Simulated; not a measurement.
Method: DFT PBE, scalar-relativistic, plane waves, PAW. Settings: cutoff 420 eV, Γ-centred meshes spaced at most about 0.3 Å⁻¹, and about 0.25 Å⁻¹ or finer for metals (2π included), Gaussian smearing. No spin polarisation.

These are static total energies at zero pressure.

Question: Order these relaxed structures of Mg3B by energy, lowest first, with the energy over the lowest of them.
1.

Space group Fm-3m (No. 225). a = 6.447 Å, b = 6.447 Å, c = 6.447 Å, α = 90.00°, β = 90.00°, γ = 90.00°
```json
{"atom": "Mg", "site": "4b", "symmetry": "m-3m", "x": "0.5000", "y": "0.0000", "z": "0.0000"}
{"atom": "Mg", "site": "8c", "symmetry": "-43m", "x": "0.2500", "y": "0.7500", "z": "0.7500"}
{"atom": "B", "site": "4a", "symmetry": "m-3m", "x": "0.0000", "y": "0.0000", "z": "0.0000"}
```

2.

Space group P4/mmm (No. 123). a = 3.013 Å, b = 3.013 Å, c = 9.269 Å, α = 90.00°, β = 90.00°, γ = 90.00°
```csv
atom,site,symmetry,x,y,z
Mg,2h,4mm,0.5000,0.5000,0.7453
Mg,1a,4/mmm,0.0000,0.0000,0.0000
B,1d,4/mmm,0.5000,0.5000,0.5000
```

3.

Space group I4/mmm (No. 139). a = 4.097 Å, b = 4.097 Å, c = 8.070 Å, α = 90.00°, β = 90.00°, γ = 90.00°
| atom | site | symmetry | x | y | z |
| --- | --- | --- | --- | --- | --- |
| Mg | 2b | 4/mmm | 0.5000 | 0.5000 | 0.0000 |
| Mg | 4d | -4m2 | 0.5000 | 0.0000 | 0.2500 |
| B | 2a | 4/mmm | 0.0000 | 0.0000 | 0.0000 |

4.

Space group Pm-3m (No. 221). a = 4.044 Å, b = 4.044 Å, c = 4.044 Å, α = 90.00°, β = 90.00°, γ = 90.00°
```tsv
atom	site	symmetry	x	y	z
Mg	3c	4/mm.m	0.0000	0.5000	0.5000
B	1a	m-3m	0.0000	0.0000	0.0000
```

Answer: 4 (0 meV/atom), 3 (49 meV/atom), 1 (78 meV/atom), 2 (353 meV/atom). Forms: cell 4 Cu3Au (L1_2) type, Pm-3m; cell 3 TiAl3 (D0_22) type, I4/mmm; cell 1 BiF3 (D0_3) type, Fm-3m; cell 2 P4/mmm. Counting Mg atoms around B (those within 1.25 times the shortest such distance or 1.15 times the sum of covalent radii, 1.27 where that leaves under three; a plus sign parts nearer from farther groups; the shortest distance is added where it exceeds 1.18 times the sum of covalent radii): cell 4 has B 12 from 2.9 Å; cell 3 has B 12 from 2.9 Å; cell 1 has B 8+6 from 2.8 Å; cell 2 has B 2. All come from invented guesses. Even the lowest of the cells shown lies +0.56 eV/atom against the elements.

For metals, differences of a few meV/atom aren't resolved. Cells relaxed within their symmetry can be saddle points. Some candidate types were left out of the draw beforehand, so a known form may be missing.
